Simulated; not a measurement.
Method: DFT PBE, scalar-relativistic, plane waves, PAW. Cutoff 420 eV, Γ-centred meshes of about 0.25 Å⁻¹ or finer for metals and 0.3 Å⁻¹ for insulators (2π included), Gaussian smearing. Collinear spin where magnetic atoms keep a moment.

Relaxed structures of Zr2MnN2, with energies over the first row. Coordination counts N atoms around Mn and Zr (those within 1.25 times the shortest such distance or 1.15 times the sum of covalent radii, 1.27 where that leaves under three; a plus sign parts nearer from farther groups; the shortest distance is added where it exceeds 1.18 times the sum of covalent radii).

```csv
#,form,sites,V (Å³/atom),coordination,ΔE (meV/atom),moments
1,I4/mmm,Zr 4d; Mn 2a; N 4e,16.1,"Zr 4, Mn 2",0,ferromagnetic moments up to 2.5 μB
2,P4/mbm,Zr 4g; Mn 2b; N 4h,11.7,"Zr 2+4, Mn 4",51,ferromagnetic moments up to 0.9 μB
3,I4/mmm,Zr 4e; Mn 2a; N 4d,15.9,"Zr 4, Mn 8 from 3.3 Å",137,ferromagnetic moments up to 4.3 μB
```

A further structure, relaxed alike (ferromagnetic moments up to 4.2 μB):

```xyz
5
Lattice="3.5724 0.0000 0.0000 -1.7862 3.0938 0.0000 0.0000 0.0000 7.7782" Properties=species:S:1:pos:R:3 pbc="T T T"
Zr    0.0000    2.0625    2.5718
Zr    1.7862    1.0313    5.2064
Mn    0.0000    0.0000    0.0000
N     0.0000    2.0625    4.8210
N     1.7862    1.0313    2.9572
```

Question: Where does it fall in the ranking, and at what energy?

Answer: It is the highest, 154 meV/atom above row 1, with space group P-3m1 (No. 164) and 17.2 Å³/atom. Counting N atoms around Mn and Zr, this cell has Zr 4, Mn 6 from 3.6 Å and row 1 has Zr 4, Mn 2. Zr has 3 N at 2.10 Å, 1 N at 2.25 Å and 3 Mn at 3.30 Å; around Mn lie 6 Zr at 3.30 Å, 6 Mn at 3.57 Å and 6 N at 3.61 Å; around N lie 3 Zr at 2.10 Å, 1 Zr at 2.25 Å, 3 N at 2.78 Å, 6 N at 3.57 Å and 3 Mn at 3.61 Å.

The k mesh leaves some 4 meV/atom of noise in the energy of each metallic cell. Another magnetic order may lie lower. Cells relaxed within their symmetry can be saddle points.

Wall time of the runs, where recorded: PBE phonon run, 3.8 min on 3 threads; PBE cell relaxation (4 runs, 5 to 10 atoms), 1.7 to 8.2 min each on one thread. They ran on Intel Xeon Platinum 8375C (Ice Lake). Launch command of the longest: `dft run input.yaml --threads 1 --pin off --max-ram 2560MiB --backend cpu --events-out ev --progress --plain --runs-dir out`. This isn't a like-for-like benchmark. The hosts were shared, so the times are rough. The program was a development build.
